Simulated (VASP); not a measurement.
Crystal: AlCl.

```
CELL_PARAMETERS angstrom
0.00000 2.84863 2.84863
2.84863 0.00000 2.84863
2.84863 2.84863 0.00000
ATOMIC_POSITIONS crystal
Al 0.50000 0.50000 0.50000
Cl 0.00000 0.00000 0.00000
```

The cell was built by a generator and needn't be a form met in nature.

```yaml
Program: VASP 6.6.1
Task: relaxation of cell and atoms
Functional: PBE
Dispersion: D2
Potentials_or_basis: VASP PAW PBE potentials, release 64 (Al, Cl)
Cutoff: 600 eV
k_mesh: 8 × 8 × 8
Occupations: fermi-dirac, width 0.05 eV
Spin: no spin polarisation
```

At the start: pressure 4.4 GPa; volume 23.12 Å³/atom.

Question: Where does the relaxation end?

Answer: Over 4 steps the energy falls by 55.5 meV/atom and the volume is 27.77 Å³/atom (+20.1 %); space group Fm-3m (No. 225, to 0.05 Å).

The path:
```tsv
step	energy change (eV)	largest force (eV/Å)	pressure (GPa)	volume (Å³)
1	0.0000	0.0000	4.42	46.23
2	-0.0833	0.0000	1.91	50.63
3	-0.1106	0.0000	0.25	54.82
4	-0.1111	0.0000	-0.01	55.54
```

Final structure:
```
Al Cl
1.0
     0.00000    3.02831    3.02831
     3.02831    0.00000    3.02831
     3.02831    3.02831    0.00000
Al Cl
1 1
Direct
  0.50000 0.50000 0.50000
  0.00000 0.00000 0.00000
```

Caveat: the volume moved by over 15 % at a fixed basis, so the end points are rough.

Timing: the PBE+D2 cell relaxation behind this (2 atoms in its input) took 34 s of wall time on one MPI rank of Intel Xeon Platinum 8488C (Sapphire Rapids). Launch command: `mpirun -np 1 vasp_std > vasp.out`. The host was shared with other jobs.
